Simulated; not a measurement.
## Formation energy of NaBi

```xyz
2
Lattice="3.3264 0.0000 0.0000 0.0000 3.3264 0.0000 0.0000 0.0000 4.7959" Properties=species:S:1:pos:R:3 pbc="T T T"
Na    1.6632    1.6632    2.3979
Bi    0.0000    0.0000    0.0000
```

The cell comes from a relaxation on PAW files under the same functional, begun from a database entry that needn't be the ground state.

All numbers are LDA results (scalar-relativistic) from the program, with a Γ-centred 12×12×9 k mesh, Fermi–Dirac smearing of 0.05 eV, no spin polarisation. Methods: LAPW: all electrons, basis error target 0.5 meV/atom; PAW: frozen-core files, cutoff 420 eV; crystal datasets: all electrons, by PAW datasets that the program makes for each cell.

The elements are taken as Bi A7, Na bcc, each relaxed on PAW files under the same functional and computed by the same method as the compound; zero-point and thermal terms are left out.

Spin–orbit coupling is left out, which matters for the heavy atoms. The PAW files were made under PBE.

(1) Give the formation energy by each method, with the residual pressure at this cell and the LAPW gap.

(2) Give the LAPW value for one formula unit in kJ/mol.

Results:

(1) 

```json
{"method": "LAPW", "ΔE(formation) (eV/atom)": "-0.349", "P at this cell (GPa)": "0.01", "gap (eV)": "0.00"}
{"method": "PAW", "ΔE(formation) (eV/atom)": "-0.348", "P at this cell (GPa)": "0.00", "gap (eV)": "–"}
{"method": "crystal datasets", "ΔE(formation) (eV/atom)": "-0.349", "P at this cell (GPa)": "0.01", "gap (eV)": "–"}
```

(2) -0.349 eV/atom × 2 atoms × 96.485 kJ/(mol·eV) = -67.3 kJ/mol, at zero temperature and without zero-point motion.

Timing: 3 timed runs behind this (inputs of 2 atoms) needed 8.2 to 47 s of wall time each, on one thread of Arm Neoverse V1. Launch command: `dft run input.yaml --threads 1 --pin off --max-ram 2048MiB --backend cpu --events-out ev --progress --plain --runs-dir out`. The hosts were shared, and the program was a development build.
